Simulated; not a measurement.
**Hf/SiC/Zr: conductance against the thickness of the layer**

Aim: the conductance of Hf/SiC/Zr junctions as the barrier thickens. The lower electrode is Hf hcp(0001), the upper one Zr hcp(0001); the barrier is SiC zinc blende(111) (whole bilayers). In the first transport cell, after relaxation, the nearest pair of electrode and barrier is Hf–C at 2.19 Å, along the normal, at the lower face and Zr–Si at 3.07 Å, at a slant, at the upper one. All share a net of side 3.2 Å, which strains the lower electrode by +0.0 %, the upper one by -0.9 % and the barrier by +3.3 %, against typed lattice constants near PBE's. The first steps treat the bulk electrodes alone.

Main program and level: unnamed code; PBE DFT, plane waves, PAW files, in the first sound run; inputs show where later runs differ.

This is a report of a sequence of runs, with most program output left out.

**1. The starting structure**

The structure is hexagonal, space group P6_3/mmc (No. 194). The conventional cell has a = 3.200 Å, b = 3.200 Å, c = 5.050 Å, α = 90.00°, β = 90.00°, γ = 120.00°. Nearest to Hf lie 12 Hf at 3.13 to 3.20 Å.

**2. The strained electrode, electrode Hf hcp(0001)**

The electrode is held to the junction's net and relaxed along the normal; its spacing is used for the ideal lead layers.

input.yaml

```yaml
crystal:
  lattice:
    - [3.2, 0.0, 0.0]
    - [-1.6, 2.7712812921, 0.0]
    - [0.0, 0.0, 5.05]
  atoms:
    - { symbol: Hf, position: [0.0, 0.0, 0.0] }
    - { symbol: Hf, position: [0.3333333333, 0.6666666667, 0.5] }
kpoints:
  mp_grid: { grid: [12, 12, 6] }
scf:
  occupations: { method: fermi_dirac, width: 0.1 }
  max_iter: 150
hamiltonian:
  xc: pbe
relax:
  f_tol: 0.01
  max_steps: 40
  cell: { fix: [a, b, angles] }
```

Command:

```console
$ dft run input.yaml --threads 4 --pin off --max-ram 12288MiB --backend cpu --events-out ev --progress --plain --runs-dir out
```

The job ended after 5.7 s (4 threads of Arm Neoverse V1, shared host; peak memory 0.4 GiB).

Step by step:

| step | energy less that of the first step (eV) | largest force component (eV/Å) | pressure (GPa) | volume (Å³) |
| --- | --- | --- | --- | --- |
| 1 | 0.0000 | 0.0000 | 0.79 | 44.78 |
| 2 | -0.0002 | 0.0000 | -0.33 | 45.24 |
| 3 | -0.0008 | 0.0000 | 0.16 | 45.04 |
| 4* | -0.0009 | 0.0000 | 0.16 | 45.04 |

Relaxation steps marked * repeat the geometry before them on a plane-wave basis chosen anew for their cell, so energy and pressure can jump there.

The run keeps the 24 symmetry operations that it works with, so distortions that break them were not tested.

| conventional cell, symmetrised | before | after | change |
| --- | --- | --- | --- |
| a (Å) | 3.200 | 3.200 | -0.0 % |
| b (Å) | 3.200 | 3.200 | -0.0 % |
| c (Å) | 5.050 | 5.079 | +0.6 % |
| volume (Å³/atom) | 22.39 | 22.52 | +0.6 % |

Final coordinates:

```xyz
2
Lattice="3.2000 0.0000 0.0000 -1.6000 2.7713 0.0000 0.0000 0.0000 5.0786" Properties=species:S:1:pos:R:3 pbc="T T T"
Hf    0.0000    0.0000    0.0000
Hf    0.0000    1.8475    2.5393
```

Numbers from this step:

| Item | Value |
| --- | --- |
| free energy | -31442.7505 eV |
| Fermi energy | 19.75 eV |
| pressure | 0.1578 GPa |

The cell grew by 0.6 % in volume.

**3. The strained electrode, electrode Zr hcp(0001)**

System of this step: Zr. It takes space group P6_3/mmc (No. 194, hexagonal). The conventional cell has a = 3.200 Å, b = 3.200 Å, c = 5.204 Å, α = 90.00°, β = 90.00°, γ = 120.00°. Zr has 12 Zr at 3.19 to 3.20 Å nearest.

input.yaml, the sections that differ from step 2:

```yaml
crystal:
  lattice:
    - [3.2, 0.0, 0.0]
    - [-1.6, 2.7712812921, 0.0]
    - [0.0, 0.0, 5.2036130031]
  atoms:
    - { symbol: Zr, position: [0.0, 0.0, 0.0] }
    - { symbol: Zr, position: [0.3333333333, 0.6666666667, 0.5] }
# kpoints, scf, hamiltonian, relax: as in step 2
```

Wall time 3 s (4 threads); peak memory 0.38 GiB.

The steps of the relaxation:

| step | energy less that of the first step (eV) | largest force component (eV/Å) | pressure (GPa) | volume (Å³) |
| --- | --- | --- | --- | --- |
| 1 | 0.0000 | 0.0000 | 1.31 | 46.15 |
| 2 | -0.0001 | 0.0000 | 0.88 | 46.34 |
| 3 | -0.0002 | 0.0000 | 1.03 | 46.28 |
| 4* | -0.0002 | 0.0000 | 1.03 | 46.28 |

Relaxation steps marked * repeat the geometry before them on a plane-wave basis chosen anew for their cell, so energy and pressure can jump there.

The run keeps the 24 symmetry operations that it works with, so distortions that break them were not tested.

| conventional cell, symmetrised | before | after | change |
| --- | --- | --- | --- |
| a (Å) | 3.200 | 3.200 | -0.0 % |
| b (Å) | 3.200 | 3.200 | -0.0 % |
| c (Å) | 5.204 | 5.218 | +0.3 % |
| volume (Å³/atom) | 23.07 | 23.14 | +0.3 % |

The relaxed structure:

```xyz
2
Lattice="3.2000 0.0000 0.0000 -1.6000 2.7713 0.0000 0.0000 0.0000 5.2183" Properties=species:S:1:pos:R:3 pbc="T T T"
Zr    0.0000    0.0000    0.0000
Zr    0.0000    1.8475    2.6091
```

This step gave:

- free energy: -8367.7003 eV
- Fermi energy: 14.07 eV
- pressure: 1.029 GPa

The cell grew by 0.3 % in volume.

**4. Relaxation**

System of this step: Hf/SiC/Zr. The cell holds 14 atoms: 4 Hf, 3 C, 3 Si and 4 Zr. Its edges and angles: a = 3.200 Å, b = 3.200 Å, c = 41.746 Å, α = 90.0°, β = 90.0°, γ = 120.0°. Vacuum lies along c.

Tunnelling depends exponentially on distance, so the interfaces are relaxed first. A short slab in vacuum serves: only the barrier and the layers next to it are taken over, and later cells can add or drop layers in the barrier's middle. The dipole correction removes the field that unlike faces would set up across the vacuum.

input.yaml

```yaml
crystal:
  lattice:
    - [3.2, 0.0, 0.0]
    - [-1.6, 2.7712812921, 0.0]
    - [0.0, 0.0, 41.7461952963]
  atoms:
    - { symbol: Hf, position: [0.0, 0.0, 0.1916342302] }
    - { symbol: Hf, position: [0.33333333, 0.66666667, 0.2521187841] }
    - { symbol: Hf, position: [0.0, 0.0, 0.312603338] }
    - { symbol: Hf, position: [0.33333333, 0.66666667, 0.3730878919] }
    - { symbol: C, position: [0.33333333, 0.66666667, 0.4344108456] }
    - { symbol: Si, position: [0.66666667, 0.33333333, 0.4492025994] }
    - { symbol: C, position: [0.66666667, 0.33333333, 0.4935778606] }
    - { symbol: Si, position: [0.0, 0.0, 0.5083696144] }
    - { symbol: C, position: [0.0, 0.0, 0.5527448756] }
    - { symbol: Si, position: [0.33333333, 0.66666667, 0.5675366294] }
    - { symbol: Zr, position: [0.66666667, 0.33333333, 0.621392575] }
    - { symbol: Zr, position: [0.33333333, 0.66666667, 0.6837169733] }
    - { symbol: Zr, position: [0.66666667, 0.33333333, 0.7460413715] }
    - { symbol: Zr, position: [0.33333333, 0.66666667, 0.8083657698] }
kpoints:
  mp_grid: { grid: [8, 8, 1] }
scf:
  occupations: { method: fermi_dirac, width: 0.1 }
  max_iter: 150
hamiltonian:
  xc: pbe
efield:
  axis: 3
  dipole_correction: true
relax:
  f_tol: 0.04
  max_steps: 60
output:
  forces: true
```

It took 54 s on 4 threads; peak memory 1.2 GiB.

Step by step:

| step | energy less that of the first step (eV) | largest force component (eV/Å) |
| --- | --- | --- |
| 1 | 0.0000 | 2.4838 |
| 2 | -0.5875 | 0.9983 |
| 3 | -0.6828 | 1.0371 |
| 4 | -0.7182 | 0.4423 |
| 5 | -0.7262 | 0.0585 |
| 6 | -0.7264 | 0.0242 |

Forces are held to the 6 operations that the run works with; a distortion that breaks them can't arise in this run.

The atoms that moved most (Å):

| atom | dx | dy | dz | length |
| --- | --- | --- | --- | --- |
| Si6 | 0.000 | 0.000 | -0.230 | 0.230 |
| Hf1 | 0.000 | 0.000 | 0.213 | 0.213 |
| Hf4 | 0.000 | 0.000 | 0.202 | 0.202 |
| Si8 | 0.000 | 0.000 | -0.180 | 0.180 |
| C5 | 0.000 | 0.000 | -0.171 | 0.171 |
| C7 | 0.000 | 0.000 | -0.155 | 0.155 |
| Hf3 | 0.000 | 0.000 | 0.147 | 0.147 |
| Zr13 | 0.000 | 0.000 | 0.134 | 0.134 |

Final coordinates:

```cif
data_structure
_symmetry_space_group_name_H-M 'P 1'
_symmetry_Int_Tables_number 1
_cell_length_a 3.2000
_cell_length_b 3.2000
_cell_length_c 41.7462
_cell_angle_alpha 90.000
_cell_angle_beta 90.000
_cell_angle_gamma 120.000
_cell_volume 370.21
loop_
_atom_site_label
_atom_site_type_symbol
_atom_site_fract_x
_atom_site_fract_y
_atom_site_fract_z
_atom_site_occupancy
Hf1 Hf 0.00000 0.00000 0.19673 1
Hf2 Hf 0.33333 0.66667 0.25412 1
Hf3 Hf 0.00000 0.00000 0.31612 1
Hf4 Hf 0.33333 0.66667 0.37792 1
C5 C 0.33333 0.66667 0.43030 1
Si6 Si 0.66667 0.33333 0.44370 1
C7 C 0.66667 0.33333 0.48985 1
Si8 Si 0.00000 0.00000 0.50405 1
C9 C 0.00000 0.00000 0.54987 1
Si10 Si 0.33333 0.66667 0.56560 1
Zr11 Zr 0.66667 0.33333 0.62419 1
Zr12 Zr 0.33333 0.66667 0.68489 1
Zr13 Zr 0.66667 0.33333 0.74924 1
Zr14 Zr 0.33333 0.66667 0.80822 1
```

Numbers from this step:

```
free energy  : -82278.9948 eV
Fermi energy : 8.737 eV
```

The largest force component on a free atom ends at 0.024 eV/Å. At one or more of this run's solves the program warned of density in the dipole ramp over its bound, where dipole, forces and levels can be off.

**5. The open system: T(E)**

This step: PBE DFT, plane waves, PAW files; ballistic transmission by layer matching between semi-infinite leads.

System of this step: Hf/SiC/Zr. The cell holds 28 atoms: 11 Hf, 3 C, 3 Si and 11 Zr. Cell: a = 3.200 Å, b = 3.200 Å, c = 75.730 Å, α = 90.0°, β = 90.0°, γ = 120.0°. Regions: left electrode, 11 atoms (11 Hf); barrier, 6 atoms (3 C and 3 Si); right electrode, 11 atoms (11 Zr). Vacuum lies along c.

The relaxed core is set between ideal electrode layers (this cell holds 6 atomic planes between the electrodes; where that differs from the relaxed slab, whole periods were copied in or cut out without a new relaxation), which the solver continues as semi-infinite leads. A wide energy window on a coarse mesh (12×12) shows where the Fermi level lies against the barrier's bands; the projected density of states shows how far the metals' states reach in.

input.yaml

```yaml
crystal:
  lattice:
    - [3.2, 0.0, 0.0]
    - [-1.6, 2.7712812921, 0.0]
    - [0.0, 0.0, 75.7304625315]
  atoms:
    - { symbol: Hf, position: [0.33333333, 0.66666667, 0.0924330813] }
    - { symbol: Hf, position: [0.0, 0.0, 0.1259637043] }
    - { symbol: Hf, position: [0.33333333, 0.66666667, 0.1594943273] }
    - { symbol: Hf, position: [0.0, 0.0, 0.1930249503] }
    - { symbol: Hf, position: [0.33333333, 0.66666667, 0.2265555733] }
    - { symbol: Hf, position: [0.0, 0.0, 0.2600861963] }
    - { symbol: Hf, position: [0.33333333, 0.66666667, 0.2936168193] }
    - { symbol: Hf, position: [0.0, 0.0, 0.3271474423] }
[... 16 atom lines left out ...]
    - { symbol: Zr, position: [0.33333333, 0.66666667, 0.8042085169] }
    - { symbol: Zr, position: [0.66666667, 0.33333333, 0.8386613175] }
    - { symbol: Zr, position: [0.33333333, 0.66666667, 0.8731141181] }
    - { symbol: Zr, position: [0.66666667, 0.33333333, 0.9075669187] }
kpoints:
  mp_grid: { grid: [12, 12, 1] }
scf:
  occupations: { method: fermi_dirac, width: 0.1 }
  max_iter: 150
hamiltonian:
  xc: pbe
output:
  transmission:
    kmesh: [12, 12]
    e_range: [-4, 2]
    de: 0.1
    leads: [[4, 6], [22, 24]]
  dos: { projected: true, e_range: [-6, 5], de: 0.05 }
  write_potential: true
  write_density: true
  volumetric_format: npy
  elf: true
```

Elapsed: 7.1 min, on 4 threads; peak memory 5.8 GiB.

This step gave:

- free energy: -221615.4975 eV
- Fermi energy: 12.96 eV
- level to which the leads are filled: 0 eV from the Fermi level
- transmission at the Fermi level (a spin, zone mean): 0.04839
- channels of the lower lead: 0.7083
- channels of the upper lead: 0.5972
- potential step in the lower lead: 87.2 meV
- potential step in the upper lead: 27.9 meV

One spin. The transmission, zone mean by energy, zero at the Fermi level:

energy (eV), transmission, zone mean and a bar:
```
    -4.00      0.119 ##############
    -3.80      0.104 ############
    -3.60      0.093 ###########
    -3.40      0.108 #############
    -3.20      0.146 ##################
    -3.00      0.123 ###############
    -2.80      0.203 #########################
    -2.60      0.188 #######################
    -2.50      0.243 ##############################
    -2.30      0.153 ###################
    -2.10      0.089 ##########
    -1.90      0.111 #############
    -1.70      0.039 ####
    -1.50      0.091 ###########
    -1.30      0.194 ########################
    -1.10      0.123 ###############
    -0.90      0.133 ################
    -0.70      0.106 ############
    -0.50      0.062 #######
    -0.30      0.061 #######
    -0.10      0.060 #######
     0.00      0.048 #####
     0.10      0.051 #####
     0.30      0.038 ####
     0.60      0.151 ##################
     0.80      0.053 ######
     1.00      0.043 ####
     1.20      0.065 #######
     1.40      0.093 ###########
     1.60      0.068 ########
     1.80      0.008 
     2.00      0.012
```

One spin. The open channels, zone mean by energy, zero at the Fermi level:

| energy (eV) | lower lead | upper lead |
| --- | --- | --- |
| -4.00 | 0.590 | 0.257 |
| -3.70 | 0.632 | 0.257 |
| -3.40 | 0.792 | 0.382 |
| -3.10 | 0.812 | 0.424 |
| -2.90 | 0.812 | 0.708 |
| -2.60 | 0.75 | 0.792 |
| -2.30 | 0.583 | 0.958 |
| -2.00 | 0.535 | 0.785 |
| -1.70 | 0.368 | 0.576 |
| -1.40 | 0.882 | 0.743 |
| -1.10 | 1.44 | 0.993 |
| -0.90 | 1.60 | 1.52 |
| -0.60 | 0.875 | 1.35 |
| -0.30 | 0.458 | 0.562 |
| 0.00 | 0.708 | 0.597 |
| 0.30 | 1.12 | 1.31 |
| 0.60 | 1.47 | 1.68 |
| 0.90 | 1.38 | 1.24 |
| 1.10 | 1.20 | 1.18 |
| 1.40 | 0.729 | 1.41 |
| 1.70 | 1.24 | 1.19 |
| 2.00 | 0.979 | 1.12 |

Transmission over k1 and k2. At 0.0000 eV from the Fermi level.

Values, 12 rows by 12 columns:
```
0.000 0.000 0.000 0.000 0.000 0.000 0.000 0.000 0.060 0.046 0.046 0.060
0.000 0.000 0.000 0.000 0.000 0.000 0.000 0.000 0.000 0.046 0.000 0.046
0.021 0.000 0.000 0.000 0.000 0.000 0.000 0.000 0.000 0.021 0.046 0.046
0.000 0.000 0.000 0.000 0.057 0.117 0.057 0.000 0.000 0.000 0.000 0.060
0.000 0.000 0.000 0.000 0.117 0.719 0.719 0.117 0.000 0.000 0.000 0.000
0.000 0.000 0.000 0.000 0.057 0.719 0.573 0.719 0.057 0.000 0.000 0.000
0.000 0.000 0.000 0.000 0.000 0.117 0.719 0.719 0.117 0.000 0.000 0.000
0.000 0.060 0.000 0.000 0.000 0.000 0.057 0.117 0.057 0.000 0.000 0.000
0.021 0.046 0.046 0.021 0.000 0.000 0.000 0.000 0.000 0.000 0.000 0.000
0.000 0.046 0.000 0.046 0.000 0.000 0.000 0.000 0.000 0.000 0.000 0.000
0.000 0.060 0.046 0.046 0.060 0.000 0.000 0.000 0.000 0.000 0.000 0.000
0.000 0.000 0.000 0.021 0.000 0.000 0.000 0.000 0.000 0.021 0.000 0.000
```
Columns: k1 (b1) from -0.5 to 0.417; rows upwards: k2 (b2) from -0.5 to 0.417.

Open channels of the lower lead over k1 and k2. At 0.0000 eV from the Fermi level.

Values, 12 rows by 12 columns:
```
0.00 0.00 0.00 0.00 0.00 0.00 0.00 0.00 2.00 2.00 2.00 2.00
2.00 0.00 0.00 0.00 0.00 0.00 0.00 0.00 2.00 2.00 2.00 2.00
2.00 0.00 0.00 0.00 0.00 0.00 0.00 0.00 0.00 2.00 2.00 2.00
2.00 0.00 0.00 0.00 1.00 1.00 1.00 0.00 0.00 0.00 2.00 2.00
0.00 0.00 0.00 0.00 1.00 2.00 2.00 1.00 0.00 0.00 0.00 0.00
0.00 0.00 0.00 0.00 1.00 2.00 2.00 2.00 1.00 0.00 0.00 0.00
0.00 0.00 0.00 0.00 0.00 1.00 2.00 2.00 1.00 0.00 0.00 0.00
2.00 2.00 2.00 0.00 0.00 0.00 1.00 1.00 1.00 0.00 0.00 0.00
2.00 2.00 2.00 2.00 0.00 0.00 0.00 0.00 0.00 0.00 0.00 0.00
2.00 2.00 2.00 2.00 2.00 0.00 0.00 0.00 0.00 0.00 0.00 0.00
0.00 2.00 2.00 2.00 2.00 0.00 0.00 0.00 0.00 0.00 0.00 0.00
0.00 0.00 2.00 2.00 2.00 0.00 0.00 0.00 2.00 2.00 2.00 0.00
```
Columns: k1 (b1) from -0.5 to 0.417; rows upwards: k2 (b2) from -0.5 to 0.417.

Open channels of the upper lead over k1 and k2. At 0.0000 eV from the Fermi level.

Values, 12 rows by 12 columns:
```
0.00 0.00 0.00 0.00 0.00 0.00 0.00 0.00 2.00 2.00 2.00 2.00
0.00 0.00 0.00 0.00 0.00 0.00 0.00 0.00 0.00 2.00 0.00 2.00
2.00 0.00 0.00 0.00 0.00 0.00 0.00 0.00 0.00 2.00 2.00 2.00
0.00 0.00 0.00 0.00 2.00 2.00 2.00 0.00 0.00 0.00 0.00 2.00
0.00 0.00 0.00 0.00 2.00 2.00 2.00 2.00 0.00 0.00 0.00 0.00
0.00 0.00 0.00 0.00 2.00 2.00 2.00 2.00 2.00 0.00 0.00 0.00
0.00 0.00 0.00 0.00 0.00 2.00 2.00 2.00 2.00 0.00 0.00 0.00
0.00 2.00 0.00 0.00 0.00 0.00 2.00 2.00 2.00 0.00 0.00 0.00
2.00 2.00 2.00 2.00 0.00 0.00 0.00 0.00 0.00 0.00 0.00 0.00
0.00 2.00 0.00 2.00 0.00 0.00 0.00 0.00 0.00 0.00 0.00 0.00
0.00 2.00 2.00 2.00 2.00 0.00 0.00 0.00 0.00 0.00 0.00 0.00
0.00 0.00 0.00 2.00 0.00 0.00 0.00 0.00 0.00 2.00 0.00 0.00
```
Columns: k1 (b1) from -0.5 to 0.417; rows upwards: k2 (b2) from -0.5 to 0.417.

Projected DOS an atom over height of the atomic layer and energy from the Fermi level. Layers: Hf Hf Hf Hf Hf Hf Hf Hf Hf Hf Hf C Si C Si C Si Zr Zr Zr Zr Zr Zr Zr Zr Zr Zr Zr; projections on atoms miss part of the total, and the computed bands can run out at the top of the range; a column is the mean of 2 neighbouring layers, the last of those left over.

Ten even steps from '_' (0.00 states/eV) to '@' (1.78 states/eV), each cell a mean:
```
==::::::::..____::--------==
++========::____::--------++
**########::____==##****####
**######%%==____++@@@@@@%%**
@@%%%%%%%%==____==@@@@@@@@@@
%%%%@@@@%%==____++%%@@@@%%@@
%%++====++==____==**##**##@@
**------==..____--++======**
**######%%--____--##@@@@@@%%
%%######++::____--########%%
====++======::..==**++++++==
--======++**....--**########
==++======--::::==########**
============::::--++++++++==
------------::::::::------::
--------------::............
..::::::::::::::....__..____
..........::----..__________
............::::..__________
__......__..::::____________
__________::----..__________
__________......____________
```
Columns: height of the atomic layer (Å) from 8.27 to 67.4 (not evenly spaced); rows upwards: energy from the Fermi level (eV) from -6 to 2.65.

ELF in the ca plane at fractional y = 0.667, with atoms of Hf and C and Si and Zr within 0.2 Å of it. It is the smooth field of the valence electrons, not physical close to the nuclei.

Values, 5 rows by 16 columns, each cell a mean:
```
0.18 0.42 0.34 0.72 0.75 0.37 0.63 0.30 0.16 0.39 0.25 0.29 0.27 0.26 0.38 0.22
0.32 0.67 0.36 0.53 0.60 0.30 0.69 0.46 0.26 0.27 0.24 0.27 0.26 0.24 0.27 0.23
0.57 0.62 0.39 0.11 0.16 0.17 0.44 0.58 0.65 0.36 0.36 0.60 0.60 0.35 0.44 0.41
0.61 0.46 0.40 0.05 0.08 0.15 0.33 0.59 0.75 0.47 0.41 0.60 0.60 0.40 0.59 0.48
0.42 0.76 0.36 0.35 0.45 0.25 0.67 0.56 0.38 0.21 0.26 0.38 0.38 0.26 0.22 0.26
```
Columns run along c (16.0 Å, from fractional 0.44 to 0.65 of the cell), rows up along a (3.2 Å). Atoms in or near the plane, at fractional coordinates: C at (0.46, 0.33), Si at (0.53, 0.33), Zr at (0.60, 0.33).

Electrostatic potential energy in the ca plane at fractional y = 0.667, with atoms of Hf and C and Si and Zr within 0.2 Å of it. With pseudopotentials it is smooth inside the atoms' cores, unlike the true potential.

Ten even steps from '0' (-32 eV) to '9' (15 eV), each cell a mean:
```
98899986567999988999997789998778999999999876
99999986567999998999987778998778999999999876
76789988778998766799998889999888999988899987
31247999899986312479856899999999999732479998
01126999999984111168300599999999998300058999
01116999999984111168300599999999998300058999
21147999999986211478744899999999998621379999
75678988778998766789998899999888999877899987
```
Columns run along c (16.0 Å, from fractional 0.36 to 0.57 of the cell; values clipped at the 3rd and 97th percentile), rows up along a (3.2 Å). Atoms in or near the plane, at fractional coordinates: Hf at (0.36, 0.33), Hf at (0.43, 0.33), C at (0.46, 0.33), Si at (0.53, 0.33).

Valence density in the ca plane at fractional y = 0.667, with atoms of Hf and C and Si and Zr within 0.2 Å of it. It is the smooth field of the valence electrons, not physical close to the nuclei.

Ten steps, logarithmic in the rise over the least value, from '0' (0 e/Å³) to '9' (27 e/Å³), each cell a mean:
```
01000012321000010000011110112221011111000012
00000012321000010000011110112221111111000012
12210001111001122100112110011111001111100011
56641001110002566411233210000000001111111001
89962101110014799632344310000000000100111100
89962101110014899732344310000000000100111100
67741001110012577422233210000000001111111000
23210001111001232101122110011110001121110011
```
Columns run along c (16.0 Å, from fractional 0.36 to 0.57 of the cell), rows up along a (3.2 Å). Atoms in or near the plane, at fractional coordinates: Hf at (0.36, 0.33), Hf at (0.43, 0.33), C at (0.46, 0.33), Si at (0.53, 0.33).

At the Fermi level the transmission is 0.048, as a zone mean for one spin on this coarse mesh. At the Fermi level the layers of this cell's barrier hold from 0.042 to 0.18 states an eV and atom. In the worse lead the potential repeats within 87 meV, which the program flags as too much for a lead, so G carries that doubt.

(Continued in part 2 of 3.)

[Logs are printed without paths, hosts, clocks, repeated set-up lines and the standing remarks that a program may print on its own settings, such as how far it seeks lower states.]

[Hosts, paths, dates, database ids (printed as entryN), source tags and the programs' standing remarks are cut or masked in the printed files.]
